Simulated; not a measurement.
The elements of this relaxed trial crystal are hidden behind letters.

```
lattice vectors (Å)
   3.2256    0.0000    0.0000
   0.0000    3.2256    0.0000
   0.0000    0.0000   18.1880
fractional positions
X 0.0000 0.5000 0.7362
X 0.5000 0.0000 0.6424
X 0.0000 0.5000 0.5471
X 0.0000 0.5000 0.9316
X 0.0000 0.5000 0.1730
X 0.5000 0.0000 0.0684
X 0.5000 0.0000 0.8270
X 0.5000 0.0000 0.2638
X 0.0000 0.5000 0.3576
X 0.5000 0.0000 0.4529
Z 0.0000 0.5000 0.0526
Z 0.5000 0.0000 0.9474
```

All numbers below come from an electronic-structure code, DFT PBE, scalar-relativistic, plane waves, PAW. Settings of the last relaxation (12-atom cell): 420 eV, 10×10×2 k points, Gaussian smearing of 0.10 eV, no spin polarisation.

| Property | Result |
| --- | --- |
| Space group | P4/nmm (No. 129) |
| Conventional cell | a = 3.226 Å, c = 18.188 Å |
| Volume per atom | 15.77 Å³ |
| Density | 16.12 g/cm³ |
| Energy over the elements | −0.33 eV/atom |
| Gap on the 10×10×2 mesh of the 12-atom cell | 0 eV (a metal) |

Energies are uncorrected and count from the elements' standard states at the same level.

**Question.** X is a d-block element of period 6 and Z is a p-block element of period 2. Which elements are they?

**Answer.** X = Ta, Z = N, so the formula is Ta5N. Density times volume gives a mean mass of 16.12 × 15.77/1.6605 = 153.1 u per atom, and this set has 153.1 u. Among the elements that the hints allow, noble gases aside, only these give it. Ta on its first site is surrounded by 8 Ta at 2.82–2.85 Å, 4 Ta at 3.23 Å and 2 Ta at 3.44–3.56 Å; Ta on its second site is surrounded by 8 Ta at 2.85–2.86 Å and 6 Ta at 3.23–3.45 Å; N has 6 Ta at 2.19–2.30 Å; 3 more sites not described.

Spin–orbit coupling, which can matter for Ta, is left out. A later test with randomly moved atoms came back to the same energy, though modes that don't fit the test's cell weren't probed. Another cell of the same search, in I4/mmm, lies 48 meV/atom lower, so this cell isn't the stable form at this level.

Wall times, where recorded: PBE single point (2 runs, 12 atoms), 28 s each; PBE cell relaxation (3 runs, 6 to 12 atoms), 38 s to 3.4 min each. They ran on one thread of Intel Xeon Platinum 8488C (Sapphire Rapids). Launch command: `dft run input.yaml --threads 1 --pin off --max-ram 2560MiB --backend cpu --events-out ev --progress --plain --runs-dir out`. Each time covers all that its run computed. The hosts were shared with other jobs. The program was a development build.
